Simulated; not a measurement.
Cu Kα1 powder pattern (kinematic, no thermal factors).
```
2θ (°)  relative intensity
 10.56                  30
 21.22                   6
 27.19                   3
 29.25                   3
 31.64                 100
 32.07                   1
 38.42                   6
 42.53                  73
 47.02                   3
 48.05                  59
 49.35                   4
 51.81                   9
 53.09                   3
 56.90                  11
 58.68                  17
 58.95                   2
 63.13                   1
 66.09                  19
 66.60                   1
 67.06                   4
 67.87                   5
 73.34                   3
 73.79                   1
 75.84                   1
 77.61                   4
 79.15                  14
 80.25                   2
 83.09                   1
 85.77                  18
 86.67                  11
 87.42                   3
 89.70                  10
```

The pattern is computed from a structure relaxed with DFT PBE, scalar-relativistic, plane waves, PAW. No spin polarisation. Its elements are Mg, Ni, Se.

Give the structure.

MgNi2Se3.
Space group P6_3/mmc (No. 194). a = 3.784 Å, b = 3.784 Å, c = 16.733 Å, α = 90.00°, β = 90.00°, γ = 120.00°
```json
{"atom": "Mg", "site": "2a", "symmetry": "-3m.", "x": "0.0000", "y": "0.0000", "z": "0.5000"}
{"atom": "Ni", "site": "4e", "symmetry": "3m.", "x": "0.0000", "y": "0.0000", "z": "0.8285"}
{"atom": "Se", "site": "4f", "symmetry": "3m.", "x": "0.3333", "y": "0.6667", "z": "0.9010"}
{"atom": "Se", "site": "2c", "symmetry": "-6m2", "x": "0.3333", "y": "0.6667", "z": "0.2500"}
```

A pattern alone doesn't exclude other cells with like lines; this is the one computed.

It was reached by relaxing an invented guess, and it needn't be the stable form of this composition.

Wall-clock times with 12 atoms in the input, where recorded: PBE single point, 2.3 min; PBE cell relaxation, 2.7 min. They ran on one thread of Intel Xeon 6975P-C (Granite Rapids). Launch command: `dft run input.yaml --threads 1 --pin off --max-ram 2560MiB --backend cpu --events-out ev --progress --plain --runs-dir out`. The times give a sense of scale, and aren't a controlled comparison. The hosts were shared, and the program was a development build.
